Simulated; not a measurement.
# Property card for CaSe

Computed with DFT PBE, scalar-relativistic, plane waves, PAW.

Plane waves to 420 eV, a k mesh through Γ of 8×8×8 on the computed 2-atom cell and Gaussian smearing (0.02 eV); no spin polarisation.

The structure is relaxed at this level of theory with its symmetry kept, and needn't be the ground state of this composition.

```cif
data_structure
_symmetry_space_group_name_H-M 'Fm-3m'
_symmetry_Int_Tables_number 225
_cell_length_a 5.9574
_cell_length_b 5.9574
_cell_length_c 5.9574
_cell_angle_alpha 90.000
_cell_angle_beta 90.000
_cell_angle_gamma 90.000
_cell_volume 211.43
loop_
_atom_site_label
_atom_site_type_symbol
_atom_site_symmetry_multiplicity
_atom_site_Wyckoff_symbol
_atom_site_fract_x
_atom_site_fract_y
_atom_site_fract_z
_atom_site_occupancy
Ca1 Ca 4 b 0.50000 0.00000 0.00000 1
Se1 Se 4 a 0.00000 0.00000 0.00000 1
```

| Item | Value |
| --- | --- |
| Space group | Fm-3m (No. 225) |
| Volume per atom | 26.43 Å³ |
| Formation energy from the elements' standard states (uncorrected) | -2.031 eV/atom |
| Kohn–Sham band gap | 2.08 eV |
| Orbital (Löwdin) character of the top 1 eV of the valence band | Se 4p 94 %, unprojected 5 % |
| Bulk modulus | 48 GPa |
| Its pressure derivative | 4.1 |
| Bader charge by site (e) | Ca (1 in the cell) 1.45, Se (1 in the cell) -1.45 |

It comes from a database structure that was distorted and then relaxed. Kohn–Sham gaps at this level usually fall short of measured ones.

Wall times with 2 atoms in the input, where recorded: PBE cell relaxation, 11 s; PBE single point, 32 s. They ran on one thread of Intel Xeon at 2.5 GHz (Skylake/Cascade Lake). Launch command: `dft run input.yaml --threads 1 --pin off --max-ram 2560MiB --backend cpu --events-out ev --progress --plain --runs-dir out`. Each time covers all that its run computed. The hosts were shared with other jobs. The program was a development build.
